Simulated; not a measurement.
# SrMnO3: two electronic states of one cell

An SCF can end in more than one state. Here SrMnO3, a structure type of another compound, with these elements put in, is run from each state found earlier: which lies lowest, and what else changes?

Method: DFT, r2SCAN, plane waves, PAW.

### 1 The cell

It takes space group R3m (No. 160, trigonal). The conventional cell has a = 5.455 Å, b = 5.455 Å, c = 6.709 Å, α = 90.00°, β = 90.00°, γ = 120.00°. Around Sr (site symmetry 3m) lie 12 O at 2.67 to 2.80 Å. Around Mn (site symmetry 3m) lie 6 O at 1.81 to 2.06 Å. O (site symmetry m) has 2 Mn at 1.81 to 2.06 Å as nearest neighbours.

As a file:

```cif
data_structure
_symmetry_space_group_name_H-M 'P 1'
_symmetry_Int_Tables_number 1
_cell_length_a 5.4704
_cell_length_b 3.8628
_cell_length_c 5.4552
_cell_angle_alpha 90.000
_cell_angle_beta 90.000
_cell_angle_gamma 89.774
_cell_volume 115.27
loop_
_atom_site_label
_atom_site_type_symbol
_atom_site_fract_x
_atom_site_fract_y
_atom_site_fract_z
_atom_site_occupancy
Sr1 Sr 0.00000 0.00000 0.00000 1
Sr2 Sr 0.50000 0.00000 0.50000 1
Mn1 Mn 0.48800 0.48800 0.00000 1
Mn2 Mn 0.98800 0.48800 0.50000 1
O1 O 0.26555 0.51160 0.24605 1
O2 O 0.76555 0.51160 0.74605 1
O3 O 0.26555 0.51160 0.75395 1
O4 O 0.76555 0.51160 0.25395 1
O5 O 0.01160 0.01950 0.50000 1
O6 O 0.51160 0.01950 0.00000 1
```

The states: A, Mn3 up, Mn4 up (collinear spin); B, Mn3 up, Mn4 down (collinear spin). Each run reads its own saved solution as saved_state.

### 2 State A: the run

input.yaml reads:

```yaml
crystal:
  lattice:
    - [3.87357209, 0.01075796, 3.8627564]
    - [0.01078682, 3.86276636, 0.0]
    - [3.85199844, -0.01075796, -3.8627564]
  atoms:
    - { symbol: Sr, position: [0.0, 0.0, 0.0] }
    - { symbol: Sr, position: [0.5, 0.0, 0.5] }
    - { symbol: Mn, position: [0.488, 0.488, 0.0], spin: 4.5 }
    - { symbol: Mn, position: [0.988, 0.488, 0.5], spin: 4.5 }
    - { symbol: O, position: [0.26555, 0.5116, 0.24605] }
    - { symbol: O, position: [0.76555, 0.5116, 0.74605] }
    - { symbol: O, position: [0.26555, 0.5116, 0.75395] }
    - { symbol: O, position: [0.76555, 0.5116, 0.25395] }
    - { symbol: O, position: [0.0116, 0.0195, 0.5] }
    - { symbol: O, position: [0.5116, 0.0195, 0.0] }
kpoints:
  mp_grid: { grid: [4, 5, 4], shift: [0, 0, 0] }
magnetization:
  spin_polarized: true
scf:
  occupations: { method: fermi_dirac, width: 0.0375 }
  lower_state_search: "off"
  max_iter: 200
hamiltonian:
  pseudopotentials: { kind: paw }
  xc: r2scan
basis:
  ecutwfc: 500
  fft_grid_basis: typed
output:
  forces: true
  stress: true
  eigenvalues: true
  bader: true
  populations: true
  elf: true
  write_potential: true
  volumetric_format: npy
  dos:
    e_range: [-12, 8]
    de: 0.05
    projected: { site_lists: { Mn: [Mn], O: [O], Sr: [Sr] } }
checkpoint:
  read: saved_state
```

### 4 State B: the run

input.yaml reads:

```yaml
crystal:
  lattice:
    - [3.87357209, 0.01075796, 3.8627564]
    - [0.01078682, 3.86276636, 0.0]
    - [3.85199844, -0.01075796, -3.8627564]
  atoms:
    - { symbol: Sr, position: [0.0, 0.0, 0.0], spin: 0.0 }
    - { symbol: Sr, position: [0.5, 0.0, 0.5], spin: 0.0 }
    - { symbol: Mn, position: [0.488, 0.488, 0.0], spin: 4.5 }
    - { symbol: Mn, position: [0.988, 0.488, 0.5], spin: -4.5 }
    - { symbol: O, position: [0.26555, 0.5116, 0.24605], spin: 0.0 }
    - { symbol: O, position: [0.76555, 0.5116, 0.74605], spin: 0.0 }
    - { symbol: O, position: [0.26555, 0.5116, 0.75395], spin: 0.0 }
    - { symbol: O, position: [0.76555, 0.5116, 0.25395], spin: 0.0 }
    - { symbol: O, position: [0.0116, 0.0195, 0.5], spin: 0.0 }
    - { symbol: O, position: [0.5116, 0.0195, 0.0], spin: 0.0 }
kpoints:
  mp_grid: { grid: [4, 5, 4], shift: [0, 0, 0] }
  band_path:
    path:
      - [0.0, 0.0, 0.0]
      - [-1.0, -0.5, 0.0]
      - [-1.0, -0.5, -0.00555404]
      - [-0.00277673, -0.49722256, -0.9972233]
      - [-0.50000015, -2.1e-07, -0.50000016]
      - [0.0, 0.0, 0.0]
      - [0.0, 0.0, -0.9972233]
      - [-0.50138836, -0.49861128, -0.50138867]
      - [-0.49999985, -0.49999979, -0.50000016]
      - [0.0, 0.0, 0.0]
    npoints: 6
magnetization:
  spin_polarized: true
scf:
  occupations: { method: fermi_dirac, width: 0.0375 }
  lower_state_search: "off"
  max_iter: 200
hamiltonian:
  pseudopotentials: { kind: paw }
  xc: r2scan
basis:
  ecutwfc: 500
  fft_grid_basis: typed
output:
  forces: true
  stress: true
  eigenvalues: true
  bader: true
  populations: true
  elf: true
  write_potential: true
  volumetric_format: npy
  dos:
    e_range: [-12, 8]
    de: 0.05
    projected: { site_lists: { Mn: [Mn], O: [O], Sr: [Sr] } }
checkpoint:
  read: saved_state
```

(Steps that only read results are left out.)

**Question.** What will these runs give? Wanted: for each run, free energy; largest site moment; size of the net moment; gap; pressure; largest force.

As calculated:

```csv
state,free energy (meV/atom),largest site moment (μB),size of the net moment (μB/cell),gap (eV),pressure (GPa),largest force (eV/Å),SCF cycles
A,2.8,2.41,6.00,0.59,-4.6,0.23,10
B,0.0,2.34,0.00,0.95,-5.3,0.49,10
```

**Reading.** State B lies lowest, 2.8 meV per atom under state A. Gaps that take in a band path and gaps read on the mesh alone aren't sampled alike. At the same volume their pressures differ by 0.7 GPa. Every run converged, so convergence alone does not show that a state is the lowest.

Of two timed runs behind this (inputs of 10 atoms), the shorter needed 1.9 min of wall time and the longer 2.7 min, on 2 threads (processor not recorded). The program was a development build.
